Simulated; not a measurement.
input.yaml

```yaml
crystal:
  lattice:
    - [2.7205313197, 0.0, 0.0]
    - [0.0, 2.7205313197, 0.0]
    - [0.0, 0.0, 2.7205313197]
  atoms:
    - { symbol: Fe, position: [0.0, 0.0, 0.0], spin: -2.199 }
    - { symbol: Fe, position: [0.5, 0.5, 0.5], spin: -2.199 }
hamiltonian:
  xc: blyp
  pseudopotentials:
    kind: paw
    paw:
      Fe: "pseudopotentials/Fe.paw"
basis:
  ecutwfc: 420
  fft_grid_basis: typed
kpoints:
  mp_grid: { grid: [18, 18, 18], shift: [0, 0, 0] }
magnetization:
  spin_polarized: true
scf:
  occupations: { method: fermi_dirac, width: 0.05 }
output:
  stress: true
```

Output

```
Engine: dft, aarch64-unknown-linux-gnu
Pseudopotentials: kind: paw
Pseudopotential: Fe, paw, valence charge 16, recommended cutoff 420 eV (normal) 
Functional definition: BLYP
  parameter beta = 0.0042
  parameter a = 0.04918
  parameter b = 0.132
  parameter c = 0.2533
  parameter d = 0.349
  exchange = b88_x(beta = beta)
  correlation = lyp_c(a = a, b = b, c = c, d = d)
Crystal: 2 atoms, lattice volume = 20.135 Å³
Basis set: ecut = 420 eV, 389 PW (Γ), exchange–correlation on 40×40×40 points (8 copies of the dense FFT grid, shifted against one another)
Bands: 23, of which v1, the nominal top of the filled ones, is band 16 counted from 1 (15 counted from 0)
Symmetry: 96 space group operations
Space group: Im-3m (ITA 229), of the structure as read, at distance tolerance 2.7e-5 Å
Magnetic group: BNS 229.140 (UNI 1642), of the structure as read, at distance tolerance 2.7e-5 Å
k-points: 220 of 5832
Non-local potential: Fe, projectors of the file, l = 0: 3, l = 1: 2, l = 2: 3, l = 3: 1
PAW form: soft (Blöchl's): semilocal exchange-correlation on the pseudo side does not see the compensation charge
PAW frozen core: Fe, regenerated for the run's functional, and the local potential with it (the file was generated under x = pbe(κ = 0.804, μ = 0.2195149727645171), c = pbe(β = 0.06672455060314922))
PAW one-centre angular grid: Fe, 590 points (default); XC on 64 Gauss nodes
Initial density: superposition of atomic densities (chi_scale 0.1, normalization cell)
Starting moments: Σ|m| = 4.398 μB on 2 of 2 sites
Initial wavefunctions: pseudopotential atomic-orbital guess
Functional: x = b88, c = lyp
SCF iter   1: F=—  HF=-8975.125899 eV  |F-HF|=—  |Δ(HF+E_count)|=         —  Δρ=8.04e-2 (↑8.04e-2 ↓7.67e-2)  dr2=2.70e0  dr2_m=1.64e-1  M=-3.751 μB ∫|m|=3.789 μB  β_m=0.30  ethr=3.10e-3  ⟨swp⟩=5.1  Hψ=38485  notcnv=0
Mixer restart at iter 1: flushing history
SCF iter   2: F=—  HF=-8974.364749 eV  |F-HF|=—  |Δ(HF+E_count)|=   7.61e-1  Δρ=4.46e-2 (↑4.46e-2 ↓1.60e-2)  dr2=2.93e-1  dr2_m=1.12e-1  M=-3.921 μB ∫|m|=3.988 μB  β_m=0.38  ethr=3.10e-3  ⟨swp⟩=3.3  Hψ=19826  notcnv=0  defer=481
SCF iter   3: F=—  HF=-8975.138761 eV  |F-HF|=—  |Δ(HF+E_count)|=   7.74e-1  Δρ=2.16e-2 (↑1.66e-2 ↓2.16e-2)  dr2=1.07e-2  dr2_m=6.08e-2  M=-3.974 μB ∫|m|=4.077 μB  β_m=0.64  ethr=9.15e-4  ⟨swp⟩=2.3  Hψ=14490  notcnv=0  defer=481
SCF iter   4: F=—  HF=-8975.833504 eV  |F-HF|=—  |Δ(HF+E_count)|=   6.95e-1  Δρ=1.70e-2 (↑4.71e-3 ↓1.70e-2)  dr2=5.21e-2  dr2_m=1.02e-2  M=-3.964 μB ∫|m|=4.094 μB  β_m=0.82  ethr=3.35e-5  ⟨swp⟩=3.0  Hψ=22630  notcnv=0  defer=481
SCF iter   5: F=—  HF=-8975.943861 eV  |F-HF|=—  |Δ(HF+E_count)|=   1.10e-1  Δρ=2.73e-3 (↑1.12e-3 ↓2.73e-3)  dr2=1.04e-3  dr2_m=3.39e-4  M=-3.901 μB ∫|m|=4.042 μB  β_m=0.85  ethr=3.35e-5  ⟨swp⟩=2.9  Hψ=22555  notcnv=0  defer=498
SCF iter   6: F=—  HF=-8975.944438 eV  |F-HF|=—  |Δ(HF+E_count)|=   5.77e-4  Δρ=3.39e-4 (↑3.39e-4 ↓2.50e-4)  dr2=2.72e-5  dr2_m=8.15e-6  M=-3.901 μB ∫|m|=4.046 μB  β_m=0.92  ethr=3.26e-6  ⟨swp⟩=1.2  Hψ=12218  notcnv=0  defer=498
SCF iter   7: F=—  HF=-8975.944616 eV  |F-HF|=—  |Δ(HF+E_count)|=   1.78e-4  Δρ=1.15e-4 (↑1.15e-4 ↓7.89e-5)  dr2=4.92e-6  dr2_m=3.27e-7  M=-3.900 μB ∫|m|=4.045 μB  β_m=0.96  ethr=8.51e-8  ⟨swp⟩=2.0  Hψ=13361  notcnv=0  defer=498
SCF iter   8: F=—  HF=-8975.944624 eV  |F-HF|=—  |Δ(HF+E_count)|=   7.58e-6  Δρ=1.05e-5 (↑1.05e-5 ↓8.09e-6)  dr2=4.42e-8  dr2_m=3.93e-9  M=-3.899 μB ∫|m|=4.044 μB  β_m=0.96  ethr=1.54e-8  ⟨swp⟩=2.0  Hψ=13340  notcnv=0  defer=498
SCF iter   9: F=-8975.944624 eV  HF=-8975.944624 eV  |F-HF|=2.29e-10  |Δ(HF+E_count)|=   8.11e-8  Δρ=9.46e-7 (↑5.85e-7 ↓9.46e-7)  dr2=3.30e-10  dr2_m=1.07e-11  M=-3.899 μB ∫|m|=4.044 μB  ethr=1.38e-10  ⟨swp⟩=2.8  Hψ=36188  notcnv=0
SCF 1 converged in 9 iterations: F = -8975.944624 eV  dr2 = 3.30e-10
SCF converged after 9 iterations
Magnetization: -3.8991 μB (14.0504 up, 17.9496 down)
Absolute magnetization: 4.0444 μB (∫|ρ↑−ρ↓|, with the PAW one-centre terms)
Spin contamination: 0.0478 ħ² per cell (⟨S²⟩ above its minimum at these occupations)
Per-site moments (μB) at R_I (Å): [(-1.9675030637238393, 0.9718703092937042), (-1.9675030637238393, 0.9718703092937042)]
Free energy (F): -8975.944624 eV
Harris-Foulkes:  -8975.944624 eV  (|F-HF|=2.29e-10)
Internal energy: -8975.927954 eV  (E = F + TS)
E sigma→0 (E₀):  -8975.936289 eV
Entropy (-TS):   -0.016670 eV (-8.335 meV/atom)
Fermi energy:    22.023121 eV
--- Per-component energies (eV) ---
  E_band       = -320.543105
  E_kinetic    = 711.418886
  E_local      = -3835.538006  (includes V_loc(G=0)·N_el)
  E_nonlocal   = 432.137952
  E_hartree    = 1634.698819
  E_xc         = -235.023751
  E_vxc        = -302.229817  (∫ρ·V_xc dr)
  E_paw        = -2752.496605  (= ΣΔE_a)
  E_vpaw       = -595.730238  (= ΣTr[D̂ρ^β])
  E_aug_tail   = 0.001868  (compensation charges beyond the density's cutoff)
  E_ewald      = -4931.147017
  E_core_change = 0.019898  (= ΣΔE_core)
  E_smearing   = -0.016670  (= −TS)
  E_closure    = 0.000000  (closes the sum)
  Σ components = -8975.944624   (vs F -8975.944624, Δ=0.00e0)
--- Stress (GPa, compression-positive) ---
       41.290315       0.000000      -0.000000
        0.000000      41.290315       0.000000
        0.000000      -0.000000      41.290315
  P = ⅓ Tr σ = 41.2903 GPa (412.903 kbar)
```

Time and hardware: a run of the BLYP equation of state behind this (2 atoms in its input) took 7 s on 4 threads (processor not recorded). The program was a development build.
